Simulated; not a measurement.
What a trial cell of VBr3 relaxes into

All numbers below come from DFT PBE, scalar-relativistic, plane waves, PAW. Cutoff 420 eV, Γ-centred k mesh, Gaussian smearing, collinear spin, first started from parallel moments.

The start puts VBr3 on the TiAl3 (D0_22) structure type (I4/mmm, No. 139), with V in place of Ti, Br in place of Al, at a guessed volume.

```yaml
crystal:
  lattice:
    - [-2.52844, 2.52844, 5.64794]
    - [2.52844, -2.52844, 5.64794]
    - [2.52844, 2.52844, -5.64794]
  atoms:
    - { symbol: V, position: [0.00000, 0.00000, 0.00000] }
    - { symbol: Br, position: [0.50000, 0.50000, 0.00000] }
    - { symbol: Br, position: [0.25000, 0.75000, 0.50000] }
    - { symbol: Br, position: [0.75000, 0.25000, 0.50000] }
```

Steps on the 6×6×6 mesh (4 atoms). 8 of 8 steps are shown, and the free energy counts from the last. Trial steps that were taken back and renewals of the plane-wave basis can be among the rows.

| step | ΔF (meV/atom) | V (Å³/atom) | P (GPa) |
| --- | --- | --- | --- |
| 1 | 397.9 | 36.11 | -5.34 |
| 2 | 251.2 | 32.02 | -5.06 |
| 3 | 128.7 | 28.45 | -3.72 |
| 4 | 47.7 | 25.67 | -0.97 |
| 5 | 16.4 | 25.67 | -0.37 |
| 6 | 2.1 | 25.85 | 0.23 |
| 7 | -0.5 | 26.35 | 0.16 |
| 8 | 0.0 | 26.35 | 0.17 |

A final relaxation ran on a 16×16×16 mesh. The relaxed crystal, I4/mmm (No. 139):

```cif
data_structure
_symmetry_space_group_name_H-M 'I4/mmm'
_symmetry_Int_Tables_number 139
_cell_length_a 4.1032
_cell_length_b 4.1032
_cell_length_c 12.6100
_cell_angle_alpha 90.000
_cell_angle_beta 90.000
_cell_angle_gamma 90.000
_cell_volume 212.31
loop_
_atom_site_label
_atom_site_type_symbol
_atom_site_symmetry_multiplicity
_atom_site_Wyckoff_symbol
_atom_site_fract_x
_atom_site_fract_y
_atom_site_fract_z
_atom_site_occupancy
V1 V 2 a 0.00000 0.00000 0.00000 1
Br1 Br 2 b 0.50000 0.50000 0.00000 1
Br2 Br 4 d 0.50000 0.00000 0.25000 1
```

For VBr3, the volume per atom is 26.54 Å³ and the density is 4.55 g/cm³. The energy over the elements is 0.25 eV/atom. The gap on the 16×16×16 mesh is 0 eV (a metal) and the net moment per atom is 0.85 μB. The largest site moment is 3.04 μB.

The zero of energy is the elements' standard structures at the same level; no fitted shifts are applied.

The final run used a 16×16×16 mesh on its 4-atom cell and 0.10 eV smearing. The k mesh leaves about 4 meV/atom of noise in metals.

A structure relaxed within its symmetry needn't be a true minimum.

Cost: 3 runs of about 10 core-minutes in all, on Arm Neoverse V2 (shared hosts).